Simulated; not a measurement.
Cu Kα1 powder pattern (kinematic, no thermal factors).
2θ (°) (relative intensity): 20.70 (39), 29.36 (34), 36.20 (76), 42.00 (100), 42.12 (50), 47.27 (18), 52.17 (13), 60.91 (29), 60.99 (58), 65.06 (6), 65.23 (2), 69.03 (5), 72.95 (22), 73.11 (11), 76.82 (27), 80.67 (3), 84.28 (6)

The pattern is computed from a structure relaxed with the program, DFT PBE, scalar-relativistic, plane waves, PAW. No spin polarisation. Its elements are Mg, O, Zn.

**Question.** Give the structure.

**Answer.** MgZnO$_{2}$.
Space group P4/mmm (No. 123). a = 3.040 Å, b = 3.040 Å, c = 4.288 Å, α = 90.00°, β = 90.00°, γ = 90.00°
```tsv
atom	site	symmetry	x	y	z
Mg	1d	4/mmm	0.5000	0.5000	0.5000
Zn	1a	4/mmm	0.0000	0.0000	0.0000
O	1b	4/mmm	0.0000	0.0000	0.5000
O	1c	4/mmm	0.5000	0.5000	0.0000
```

A pattern alone doesn't exclude other cells with like lines; this is the one computed.

Another cell of MgZnO2 relaxed alike, in P-4m2, lies 29 meV/atom lower, so this cell isn't the stable form at this level.

The structure comes from a generated guess; another structure or a mixture of phases may lie lower.

Wall time of the runs with 4 atoms in the input, where recorded: PBE cell relaxation (2 runs), 10 to 90 s each; PBE single point, 50 s. They ran on one thread of Intel Xeon at 2.7 GHz. This isn't a like-for-like benchmark. The hosts were shared, so the times are rough. The program was a development build.
